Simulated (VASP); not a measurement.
# MnO₂: DFT+U run

MnO₂, R-3m (no. 166), 6 atoms in the cell. PBE, DFT+U; PAW potentials Mn_pv, O (PBE set).

U: 5 eV on Mn d; Moments started: antiparallel; LDAUTYPE: 2.

## Input

INCAR:
```
SYSTEM = MnO2
PREC = Accurate ; ENCUT = 700
EDIFF = 1E-6 ; NELM = 200
ALGO = Normal ; ISMEAR = 0
SIGMA = 0.05 ; LREAL = .False.
LASPH = .True. ; LMAXMIX = 4
LORBIT = 11 ; LWAVE = .False.
LCHARG = .False. ; GGA = PE
ISPIN = 2 ; MAGMOM = 5 -5 0 0 0 0
ISIF = 2 ; AMIX = 0.2
BMIX = 1E-4 ; AMIX_MAG = 0.8
BMIX_MAG = 1E-4 ; LDAU = .True.
LDAUTYPE = 2 ; LDAUL = 2 -1
LDAUU = 5 0 ; LDAUJ = 0 0
LDAUPRINT = 1
```

KPOINTS:
```
Automatic mesh
0
Gamma
  12 7 7
  0 0 0
```

POSCAR:
```
MnO2
1.0
    2.8568696788      0.0000000000      0.0000000000
   -1.4284348394     -0.8247072390     -4.5839315268
    0.0000000000      4.9482434342      0.0000000000
Mn O
2 4
Direct
    0.0000000000      0.0000000000      0.0000000000
    0.5000000000      0.0000000000      0.5000000000
    0.8965467350      0.7930934700      0.6321822450
    0.3965467350      0.7930934700      0.1321822450
    0.6034532650      0.2069065300      0.8678177550
    0.1034532650      0.2069065300      0.3678177550
```

Commands:
```
cat potpaw_PBE.64/Mn_pv/POTCAR potpaw_PBE.64/O/POTCAR > POTCAR
mpirun -np 4 vasp_std > vasp.out
```

## Result

- Gap (eV): 2.10
- Largest site moment (muB): 3.12

The moments started antiparallel.

Limits: The series keep one set of starting moments; the moments are antiparallel here, which needn't be the real order.

VASP 6.6.1 took 512 s on 4 cores (Intel Xeon Platinum 8175M @ 2.50GHz (Skylake/Cascade Lake)), a shared host.
